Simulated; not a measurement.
Method: DFT PBE, scalar-relativistic, plane waves, PAW. All cells share a 420 eV cutoff and Γ-centred k meshes spaced about 0.3 Å⁻¹ or finer (0.25 for metals, 2π included). No spin polarisation in the final relaxations.

Temperature and zero-point effects are left out. All come from trial cells, and lower structures may exist.

**Question.** These unrelaxed guesses for BeZn₂Te₃ are each relaxed within their symmetry. Order them by the energy at which they end, lowest first.
A.

```cif
data_structure
_symmetry_space_group_name_H-M 'Cmc2_1'
_symmetry_Int_Tables_number 36
_cell_length_a 12.5100
_cell_length_b 7.2200
_cell_length_c 6.8100
_cell_angle_alpha 90.000
_cell_angle_beta 90.000
_cell_angle_gamma 90.000
_cell_volume 615.09
loop_
_atom_site_label
_atom_site_type_symbol
_atom_site_symmetry_multiplicity
_atom_site_Wyckoff_symbol
_atom_site_fract_x
_atom_site_fract_y
_atom_site_fract_z
_atom_site_occupancy
Be1 Be 4 a 0.00000 0.83333 0.50000 1
Zn1 Zn 8 b 0.83333 0.33333 0.50000 1
Te1 Te 4 a 0.00000 0.16667 0.37500 1
Te2 Te 8 b 0.83333 0.66667 0.37500 1
```

B.

```cif
data_structure
_symmetry_space_group_name_H-M 'P3m1'
_symmetry_Int_Tables_number 156
_cell_length_a 4.1700
_cell_length_b 4.1700
_cell_length_c 10.2200
_cell_angle_alpha 90.000
_cell_angle_beta 90.000
_cell_angle_gamma 120.000
_cell_volume 153.91
loop_
_atom_site_label
_atom_site_type_symbol
_atom_site_symmetry_multiplicity
_atom_site_Wyckoff_symbol
_atom_site_fract_x
_atom_site_fract_y
_atom_site_fract_z
_atom_site_occupancy
Be1 Be 1 a 0.00000 0.00000 0.00000 1
Zn1 Zn 1 c 0.66667 0.33333 0.33333 1
Zn2 Zn 1 b 0.33333 0.66667 0.66667 1
Te1 Te 1 a 0.00000 0.00000 0.25000 1
Te2 Te 1 b 0.33333 0.66667 0.91667 1
Te3 Te 1 c 0.66667 0.33333 0.58333 1
```

**Answer.** A (ends in Cmc2_1, 0 meV/atom), B (ends in P3m1, 20 meV/atom).

These runs have no spin–orbit coupling, which can matter for Te. With atoms moved at random, Cmc2_1 came back. Without a clear test, and held by symmetry: P3m1.

Some types were kept out of the candidates beforehand, so the set may lack a known form.

Time and hardware: 4 of the runs behind this (PBE cell relaxation; inputs of 6 to 12 atoms) needed 65 s to 5.6 min of wall time each, on one thread of Intel Xeon at 2.5 GHz (Skylake/Cascade Lake). Launch command: `dft run input.yaml --threads 1 --pin off --max-ram 2560MiB --backend cpu --events-out ev --progress --plain --runs-dir out`. The hosts were shared, so the times are rough. The program was a development build.
